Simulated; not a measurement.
# AlGaAs2: one candidate structure

Where does AlGaAs2 go from the start given, chalcopyrite type (I-42d, No. 122)?

Computed with an electronic-structure code (DFT PBE, scalar-relativistic, plane waves, PAW, unless a step's input says otherwise).

The structure is tetragonal, space group I-42d (No. 122). Conventional cell: a = 5.800 Å, b = 5.800 Å, c = 11.429 Å, α = 90.00°, β = 90.00°, γ = 90.00°. Al (site symmetry -4) has 4 As at 2.47 Å as nearest neighbours. Around Ga (site symmetry -4) lie 4 As at 2.52 Å. Around As (site symmetry 2) lie 2 Al at 2.47 Å and 2 Ga at 2.52 Å.

Structure file:

```xyz
8
Lattice="-2.8999 2.8999 5.7146 2.8999 -2.8999 5.7146 2.8999 2.8999 -5.7146" Properties=species:S:1:pos:R:3 pbc="T T T"
Al    0.0000    0.0000    5.7146
Al    2.8999    0.0000    2.8573
Ga    0.0000    0.0000    0.0000
Ga    0.0000    2.8999    2.8573
As    1.4929    1.4500    1.4287
As    1.4500    4.3070   -1.4287
As    1.4071    1.4500    7.1433
As    1.4500   -1.4071    4.2860
```

The structure above is the start of the run; the results belong to its end.

Formation energies count from the elements, computed with the same settings in runs not shown here.

| quantity | value |
| --- | --- |
| cell (conventional) | a = 5.737 Å, b = 5.737 Å, c = 11.476 Å, α = 90.00°, β = 90.00°, γ = 90.00° |
| space group | I-42d (No. 122) |
| volume | 23.61 Å³/atom |
| gap on the mesh | 0.99 eV |
| formation energy from the elements | -0.416 eV/atom |

What this shows: The space group stayed I-42d, and from the first guess the volume went from 24.03 to 23.61 Å³/atom. With -0.42 eV/atom it lies under the elements, which doesn't yet make it stable against other compounds of them.

The gaps are Kohn-Sham values of a semilocal functional, not quasiparticle or optical gaps. Such gaps usually fall short of the measured ones.

**Question.** Which input and command would start the relaxation behind these results?

A: The one used for the relaxation. It is one of several that fit.

File input.yaml:

```yaml
crystal:
  lattice:
    - [-2.8999418167, 2.8999418167, 5.7146202555]
    - [2.8999418167, -2.8999418167, 5.7146202555]
    - [2.8999418167, 2.8999418167, -5.7146202555]
  atoms:
    - { symbol: Al, position: [0.5, 0.5, 0.0] }
    - { symbol: Al, position: [0.25, 0.75, 0.5] }
    - { symbol: Ga, position: [0.0, 0.0, 0.0] }
    - { symbol: Ga, position: [0.75, 0.25, 0.5] }
    - { symbol: As, position: [0.375, 0.3824, 0.5074] }
    - { symbol: As, position: [0.6176, 0.125, 0.9926] }
    - { symbol: As, position: [0.875, 0.8676, 0.4926] }
    - { symbol: As, position: [0.1324, 0.625, 0.0074] }
basis:
  ecutwfc: 420
kpoints:
  mp_grid: { grid: [8, 8, 8] }
hamiltonian:
  xc: pbe
scf:
  occupations: { method: gaussian, width: 0.02 }
output:
  forces: true
  stress: true
  eigenvalues: true
relax:
  adjacent_minimum: "off"
  f_tol: 0.01
  max_steps: 80
  cell: { stress_tol: 0.05 }
```

Command:

```
$ dft run input.yaml --threads 1 --pin off --max-ram 2560MiB --backend cpu --events-out ev --progress --plain --runs-dir out
```

Wall time of the runs with 8 atoms in the input: PBE single point, 14 s; PBE cell relaxation, 4.7 min. They ran on one thread of Arm Neoverse V2. The times give a sense of scale, and aren't a controlled comparison. The hosts were shared, and the program was a development build.
